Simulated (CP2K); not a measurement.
The system is TiTe.

```
Ti Te
1.0
     3.63109    0.00000    0.00000
     0.00000    3.63109    0.00000
     0.00000    0.00000    3.63109
Ti Te
1 1
Direct
  0.00000 0.00000 0.00000
  0.50000 0.50000 0.50000
```

The cell comes from a database or a generator and needn't be the stable form of this composition.

Base run:

| Quantity | Value |
| --- | --- |
| Program | CP2K 2026.2 |
| Functional | PBE |
| Potentials or basis | POTENTIAL_UZH Ti GTH-PBE-q12, Te GTH-PBE-q6; DZVP-MOLOPT-PBE-GTH basis |
| Density cutoff | 6123 eV |
| k mesh | 7 × 7 × 7 |
| Occupations | fermi-dirac, width 0.05 eV |
| Spin | no spin polarisation |

Its results: band gap on the k mesh none (metal or under the smearing width); pressure -11.3 GPa.

Question: The run is repeated on the same cell with these changes: potentials or basis from POTENTIAL_UZH Ti GTH-PBE-q12, Te GTH-PBE-q6; DZVP-MOLOPT-PBE-GTH basis to POTENTIAL_UZH Ti GTH-PBE-q12, Te GTH-PBE-q6; ccGRB-D basis; basis sets from Ti DZVP-MOLOPT-PBE-GTH-q12, Te DZVP-MOLOPT-PBE-GTH-q6 to Ti ccGRB-D-q12, Te ccGRB-D-q6. What comes out?

Answer: Band gap on the k mesh none (metal or under the smearing width); pressure -9.5 GPa.

Caveats: the basis of atomic orbitals isn't converged, which shifts pressures, moduli and gaps.

Time and hardware: of two timed runs behind this (PBE single point; inputs of 2 atoms), the shorter took 9.1 s of wall time and the longer 12 s, on one thread of Arm Neoverse V2. Launch command: `OMP_NUM_THREADS=1 cp2k.psmp -i tite_scf.inp -o tite_scf.out`. The hosts were shared with other jobs.
